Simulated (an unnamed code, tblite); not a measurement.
NaI: GFN2-xTB, run from Python

These are simulated results from tblite 0.8.0, not measurements. The cell was built from a prototype and was relaxed with r2SCAN in plane waves (unnamed code). It may be hypothetical. It is a single sheet, repeated along a and b, with vacuum along c. All runs are without spin polarisation.

In-plane lattice: a = 5.196 Å, b = 5.196 Å, γ = 120.0°; thickness between the outer nuclei 0.01 Å. Na is surrounded by 3 I at 3.00 Å; I is surrounded by 3 Na at 3.00 Å.

tblite solves periodic systems at the zone centre alone, so the script builds a cluster of 2×2×1 conventional cells (8 atoms), which folds in a coarse mesh of k points.

run.py reads:

```python
import json
from ase import Atoms
from ase.build import make_supercell
from ase.units import Bohr, GPa, Hartree
from tblite.interface import Calculator

atoms = Atoms(['Na', 'I'],
              cell=[[5.195588, 0.0, 0.0], [-2.597794, 4.499511, 0.0], [0.0, 0.0, 24.6]],
              scaled_positions=[[0.333333, 0.666667, 0.333158], [0.666667, 0.333333, 0.333509]],
              pbc=True)
cluster = make_supercell(atoms, [[2, 0, 0], [0, 2, 0], [0, 0, 1]])
calc = Calculator('GFN2-xTB', cluster.numbers, cluster.positions / Bohr, lattice=cluster.cell[:] / Bohr, periodic=cluster.pbc)
calc.set('temperature', 0.02 / Hartree)
calc.set('max-iter', 150)
res = calc.singlepoint()
levels = res.get('orbital-energies') * Hartree
nv = round(res.get('orbital-occupations').sum() / 2)
cells = len(cluster) // len(atoms)
out = {'energy_per_cell': res.get('energy') * Hartree / cells, 'homo': levels[nv - 1], 'lumo': levels[nv],
       'stress': (-res.get('virial') * Hartree / cluster.get_volume() / GPa).tolist(), 'charges': res.get('charges')[:len(atoms)].tolist(), 'electrons': 2 * nv / cells}
json.dump(out, open('results.json', 'w'))
for key, value in out.items():
    print(key, value)
```

Command: `python run.py`.

The log:

```
------------------------------------------------------------
  cycle        total energy    energy error   density error
------------------------------------------------------------
      1     -16.37285309568  -1.6396313E+01   7.2322465E-01
      2     -16.54938108113  -1.7652799E-01   4.0048426E-01
      3     -16.57375958317  -2.4378502E-02   1.9275693E-01
      4     -16.54958328420   2.4176299E-02   2.9209949E-01
      5     -16.61666337103  -6.7080087E-02   2.1119436E-02
      6     -16.61723350173  -5.7013070E-04   1.4665677E-02
      7     -16.61732631940  -9.2817669E-05   1.6335631E-03
      8     -16.61732696543  -6.4602914E-07   2.0020775E-04
      9     -16.61732707985  -1.1441512E-07   1.0115381E-04
     10     -16.61732708396  -4.1136019E-09   8.1045575E-06
------------------------------------------------------------

energy_per_cell -113.04512549369572
homo -10.705895863502525
lumo -5.773543082499321
stress [[0.11050822372314235, 2.7027326839897568e-06, -2.813046019336303e-08], [2.7027326840170075e-06, 0.11051145483200435, 1.655373042592276e-08], [-2.813046019339901e-08, 1.6553730426064326e-08, 0.012959965177317269]]
charges [0.5933673637253531, -0.5933674245222424]
electrons 8.0
```

The cycle table is in hartree for the whole cluster, and the lines after it are in eV (the energy for one cell). The printed stress is in GPa and positive in compression, and the pressure is its mean diagonal, here averaged over the vacuum too.

GFN2-xTB gives a gap of 4.93 eV. On the same cell, plane-wave PBE (unnamed code, 6×6×1 k points and the special points) gives a gap of 4.08 eV and r2SCAN a gap of 4.86 eV; on shared hosts these took about 11 and 33 core-seconds on the 2-atom cell. Spin-orbit coupling, left out in all these runs, can cut or reorder the gap by tenths of an eV, up to about 1 eV with Pb or Bi. xTB was fitted to molecules, so gaps, charges and pressures of solids can be far off, and the gap also depends on the size of the cluster.

xTB was fitted mostly to molecules, and a small cluster samples few k points, so gaps, pressures and kinks along a curve can be far from a solid's.

Spin-orbit coupling is left out, which matters wherever the heavy atoms make up the band edges.
